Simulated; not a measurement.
CsCl (wurtzite) (it has left that coordination), relaxed with r2SCAN. It is hexagonal, P6_3/mmc (No. 194); conventional cell a = 5.939 Å, c = 6.954 Å, 53.10 Å³ an atom. Around Cs lie 5 Cl at 3.43–3.48 Å; around Cl lie 5 Cs at 3.43–3.48 Å. The cell started from the wurtzite prototype, but the relaxation took it to the higher symmetry P6_3/mmc (No. 194), so the name no longer describes it.

The axes x, y and z are those of this cell:
```
Cs Cl
1.0
     5.93878    0.00000    0.00000
    -2.96939    5.14314    0.00000
     0.00000    0.00000    6.95441
Cs Cl
2 2
Direct
  0.33333 0.66667 0.93749
  0.66667 0.33333 0.43749
  0.33333 0.66667 0.43751
  0.66667 0.33333 0.93751
```

Unstrained: The PBE gap is direct at Γ: 4.492 eV. r2SCAN gives a direct gap of 5.088 eV at Γ. Meshes: PBE 6×6×4, r2SCAN 6×6×4. Strains are changes of length per length. After each strain the atoms were relaxed again with r2SCAN within the symmetry that the strain leaves, so tilts or polar shifts that break it weren't tested; points keep the names that they have in the unstrained zone. Spin-unpolarised throughout. Whether this structure exists isn't addressed.

Question: Apply epitaxial +2.73 % in the xy plane, free normal strain -0.70 %. How far does the gap move, against the unstrained cell?

Answer: PBE: the gap goes from 4.492 to 4.386 eV (-0.106 eV). r2SCAN: the gap goes from 5.088 to 5.002 eV (-0.086 eV). The r2SCAN energy rises by 5.3 meV an atom.

The runs are scalar-relativistic, without spin-orbit coupling.

Wall-clock times with 4 atoms in the input: PBE single point (2 runs), 2.8 to 5.6 s each; r2SCAN single point (2 runs), 7.6 to 14 s each. They ran on 2 to 4 threads of Intel Xeon Platinum 8259CL (Skylake/Cascade Lake), where recorded. Each time covers all that its run computed. Some hosts were shared with other jobs. The program was a development build.
